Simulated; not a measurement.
Two states of CoO

```
CELL_PARAMETERS angstrom
4.37178 2.18589 2.18589
2.18589 4.37178 2.18589
2.18589 2.18589 4.37178
ATOMIC_POSITIONS crystal
Co 0.00000 0.00000 0.00000
Co 0.50000 0.50000 0.50000
O 0.25000 0.25000 0.25000
O 0.75000 0.75000 0.75000
```

Single point with PBE, with U_eff = 4.35 eV on Co d (all-electron-ortho-atomic projectors). Cutoff 420 eV, PAW datasets, 7×7×7 Γ-centred k mesh, fermi-dirac filling (width 0.062 eV).

State A: Co1 up, Co2 down (collinear spin). State B: Co1 up, Co2 up (collinear spin).

Q: Which state is lower, and how do they differ?

A: State A is lower by 31.5 meV an atom at zero smearing.

| state | free energy (meV/atom) | largest moment in a small sphere (μB) | net moment (μB/cell) | gap on mesh (eV) | pressure (GPa) | largest force (eV/Å) |
| --- | --- | --- | --- | --- | --- | --- |
| A | 0.0 | 2.60 | 0.00 | 2.13 | -5.5 | 0.00 |
| B | 31.5 | 2.65 | 6.00 | 1.20 | -3.9 | 0.00 |

Origin: a known structure type with other elements, at an estimated volume, so it need not be a known compound. Caveats: gaps of Fe, Co and Ni magnets come out low on these datasets; an odd or shifted mesh can miss the band edges, so this level's true gap may be smaller.

Of two timed runs behind this (inputs of 4 atoms), the shorter took 46 s of wall time and the longer 53 s, on one thread (processor not recorded). The program was a development build.
